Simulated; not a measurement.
A sheet of Zr$_{2}$CO$_{2}$ under strain

A free-standing layer, 5 atoms in a cell of 3.291 × 3.291 Å at 120° (terminated MXene, fcc type), 4.64 Å between its outer nuclei, built from a prototype, its stability not tested in these runs. The program: PBE+D3(BJ), PAW, 420 eV, 9×9×1 mesh. It is strained by x per cent equally along both axes, atoms relaxed; y is the tensile stress along x per length. The small cell can't ripple, as a free sheet would under compression.

```
x (%) y (N/m)
 -4.0   -16.05
 -2.0    -7.48
  0.0     0.00
  2.0     6.46
  4.0    11.98
  7.0        ?
```

Problem. Fit y = c1 x + c2 x² to the other rows, give the stiffness, and predict the missing row.

Solution. Least squares on the rows shown. y = 3.5000 x − 0.12721 x². The stiffness C11 + C12 is 100 c1 = 350 N/m, and the parabola would peak at x = 14 %, far outside the rows, so that is no strength. At x = 7.0 the fit asked for gives 18.27 N/m. The run gave 18.64 N/m, so the fit is 0.37 N/m too low, 1.1 % of the span of the series, against an rms of 0.02 N/m on the fitted rows. The row lies outside the fitted range. With a term in x³ added, a fit to the same known rows predicts 18.65 N/m, so most of the miss is curvature that the known rows already hold.

Wall times with 5 atoms in the input, where recorded: PBE+D3(BJ) cell relaxation, 15 s; PBE+D3(BJ) relaxation (5 runs), 28 to 38 s each. They ran on one thread (processor not recorded). Launch command: `dft run input.yaml --threads 1 --pin off --max-ram 3072MiB --backend cpu --events-out ev --progress --plain --runs-dir out`. Each time covers all that its run computed. The program was a development build.
